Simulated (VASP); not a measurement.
Here is a VASP 6.6.1 calculation.

INCAR

```
ALGO = Normal
EDIFF = 1E-7
ENCUT = 520
GGA = PE
ISIF = 2
ISMEAR = -1
LASPH = T
LCHARG = F
LREAL = F
LWAVE = F
NBANDS = 15
NELM = 60
PREC = Accurate
SIGMA = 0.05
```

Contents of KPOINTS:

```
k-points
0
Gamma
  9 9 5
```

File POSCAR:

```
LaP
1.0
    3.4426900000      0.0000000000      0.0000000000
   -1.7213400000      2.9814600000      0.0000000000
    0.0000000000      0.0000000000      5.7921300000
La P
1 1
Direct
    0.0000000000      0.0000000000      0.0000000000
    0.0000000000      0.0000000000      0.5000000000
```

Potentials or basis: VASP PAW PBE potentials, release 64 (La, P).

Command:

```bash
$ cat potpaw_PBE.64/La/POTCAR potpaw_PBE.64/P/POTCAR > POTCAR
$ mpirun -np 1 vasp_std > vasp.out
```

Predict the band gap on the k mesh.

none (metal or under the smearing width).

Estimate the pressure.

-0.1 GPa.

Stress tensor (GPa, compression positive):
```
 0.34  0.00  0.00
 0.00  0.34  0.00
 0.00  0.00 -0.97
```

Spin-orbit coupling is left out, which matters for the levels of La.

Cost: the PBE single point behind this (2 atoms in its input) needed 41 s of wall time on one MPI rank of Intel Xeon Platinum 8488C (Sapphire Rapids). The host was shared with other jobs, which can slow a run.
